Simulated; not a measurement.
Convergence of EuAs

```
Eu As
1.0
     0.00000    3.35906    3.35906
     3.35906    0.00000    3.35906
     3.35906    3.35906    0.00000
Eu As
1 1
Direct
  0.00000 0.00000 0.00000
  0.25000 0.25000 0.25000
```

Atom numbers follow the list: Eu1, As2.

The cell was built from the zincblende type and relaxed in the same program, and has space group F-43m; it needn't be a known or the stable phase.

Where the f shell is localised, expect the real compound to differ from this run without U.

Other magnetic orders may lie lower; this is the state that the run reached.

Spin–orbit coupling is left out, though it moves levels of the heavy atoms by tenths of an eV or more.

Theory: DFT, PBE, PAW with the program's default frozen-core files, scalar-relativistic.

Numerical set-up: a Γ-centred 9×9×9 k mesh, Fermi–Dirac smearing of 0.05 eV, cutoff 420 eV, spin-polarised from start moments Eu1 7 μB. One setting is then changed at a time.

| k mesh | free energy less the base's (meV/atom) | P (GPa) | moment (μB) |
| --- | --- | --- | --- |
| 9×9×9 (base) | 0.0 | 0.00 | 6.015 |
| 3×3×3 | ? | ? | 6.002 |
| 4×4×4 | 0.9 | 0.02 | 6.036 |
| 7×7×7 | 0.0 | 0.00 | 6.014 |
| 13×13×13 | 0.0 | 0.00 | 6.015 |

Task: Fill in "P (GPa)" for the row "3×3×3".

Result: 0.10.

Task: What belongs in the row "3×3×3", column "free energy less the base's (meV/atom)"?

Result: 2.9.

Cost: 5 timed runs behind this (inputs of 2 atoms) took 5.8 to 45 s of wall time each (median 13 s), on one thread (processor not recorded). The program was a development build.
